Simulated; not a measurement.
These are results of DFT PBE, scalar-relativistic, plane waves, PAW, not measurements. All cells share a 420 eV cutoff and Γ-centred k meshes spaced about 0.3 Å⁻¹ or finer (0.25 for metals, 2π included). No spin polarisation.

A search over trial structures of Ta2Nb3B gave this relaxed cell.

```cif
data_structure
_symmetry_space_group_name_H-M 'I4/mmm'
_symmetry_Int_Tables_number 139
_cell_length_a 3.2730
_cell_length_b 3.2730
_cell_length_c 18.7421
_cell_angle_alpha 90.000
_cell_angle_beta 90.000
_cell_angle_gamma 90.000
_cell_volume 200.78
loop_
_atom_site_label
_atom_site_type_symbol
_atom_site_symmetry_multiplicity
_atom_site_Wyckoff_symbol
_atom_site_fract_x
_atom_site_fract_y
_atom_site_fract_z
_atom_site_occupancy
Ta1 Ta 4 e 0.50000 0.50000 0.29351 1
Nb1 Nb 4 e 0.50000 0.50000 0.11781 1
Nb2 Nb 2 a 0.00000 0.00000 0.00000 1
B1 B 2 b 0.50000 0.50000 0.00000 1
```

Task: Does it survive phonon and random-displacement tests?

Result: As far as tested, yes. The phonons at Γ show no imaginary mode. (Phonon run: 14×14×14 k mesh, Gaussian smearing of 0.10 eV.) After random moves of the atoms it relaxes back. Other q points weren't tested. The optical modes at Γ run from 79 to 631 cm⁻¹. Ta has 4 Ta at 2.83 Å, 4 Nb at 2.85 Å, 4 Ta at 3.27 Å and 1 Nb at 3.29 Å; Nb on a site of symmetry 4mm is surrounded by 1 B at 2.21 Å, 4 Ta at 2.85 Å, 8 Nb at 3.20–3.27 Å and 1 Ta at 3.29 Å; Nb on a site of symmetry 4/mmm is surrounded by 4 B at 2.31 Å and 12 Nb at 3.20–3.27 Å; around B lie 6 Nb at 2.21–2.31 Å.

These runs have no spin–orbit coupling, which can matter for Ta. Phonons of metals hang on the k mesh and the smearing.

Wall times, where recorded: PBE cell relaxation (6 atoms), 2.4 min on one thread; PBE phonon run, 15 min on 3 threads. They ran on Intel Xeon 6975P-C (Granite Rapids). Launch command of the longer: `dft run input.yaml --threads 3 --pin off --max-ram 7680MiB --backend cpu --events-out ev --progress --plain --runs-dir out`. Each time covers all that its run computed. The hosts were shared with other jobs. The program was a development build.
